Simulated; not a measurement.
All numbers below come from an electronic-structure code, DFT PBE, scalar-relativistic, plane waves, PAW. All cells share a 420 eV cutoff and Γ-centred k meshes spaced at most about 0.3 Å⁻¹ (about 0.25 or finer for metals, 2π included). No spin polarisation.

These are static total energies at zero pressure.

Two relaxed structures of Ga2Ge2O3:

A.

```
Ga Ge O
1.0
     3.12912   -3.52404    0.00000
     3.12912    3.52404    0.00000
     0.00000    0.00000    4.65272
Ga Ge O
2 2 3
Direct
  0.27399 0.72601 0.38969
  0.72601 0.27399 0.38969
  0.29513 0.29513 0.97752
  0.70487 0.70487 0.97752
  0.00000 0.50000 0.64574
  0.50000 0.00000 0.64574
  0.00000 0.00000 0.17343
```

B.

```
Ga Ge O
1.0
     3.01407    0.00000    0.00000
    -1.50703    2.61026    0.00000
     0.00000    0.00000   14.71299
Ga Ge O
2 2 3
Direct
  0.33333 0.66667 0.09628
  0.66667 0.33333 0.90372
  0.66667 0.33333 0.42347
  0.33333 0.66667 0.57653
  0.66667 0.33333 0.14752
  0.33333 0.66667 0.85248
  0.00000 0.00000 0.00000
```

Question: Which is lower in energy, and by how much?

Answer: B is lower, by 220 meV/atom. A has space group Cmm2 (No. 35), 14.7 Å³/atom and a gap of 0.13 eV on its mesh; B has space group P-3m1 (No. 164), 16.5 Å³/atom and no gap. Counting O atoms around Ga and Ge (those within 1.25 times the shortest such distance or 1.15 times the sum of covalent radii; a plus sign parts nearer from farther groups; the shortest distance is added where it is long for a bond), A has Ga 2+1, Ge 1+2 and B has Ga 3+3, Ge 1+6 from 4.1 Å. A holds Ge–Ge pairs (shortest 2.56 Å); in B the shortest Ge–Ge distance is 2.85 Å, near bonding range too. In A, Ga is surrounded by 2 O at 1.97 Å and 1 O at 2.18 Å; around Ge lie 1 O at 2.06 Å, 2 O at 2.36 Å and 1 Ge at 2.56 Å; O on a site of symmetry 2 has 2 Ga at 1.97 Å and 2 Ge at 2.36 Å; 1 more site not described. In B, Ga is surrounded by 3 O at 1.90 Å and 3 O at 2.24 Å; around Ge lie 9 Ge at 2.85–3.01 Å; around O on a site of symmetry 3m lie 3 Ga at 1.90 Å; 1 more site not described. Both come from invented guesses.

No dispersion correction is applied, so the spacing and binding between layers, chains or molecules are poorly described (P-3m1), and this can change margins and order among such cells. Kohn–Sham gaps at this level usually fall short of measured ones. Cells relaxed within their symmetry can be saddle points.
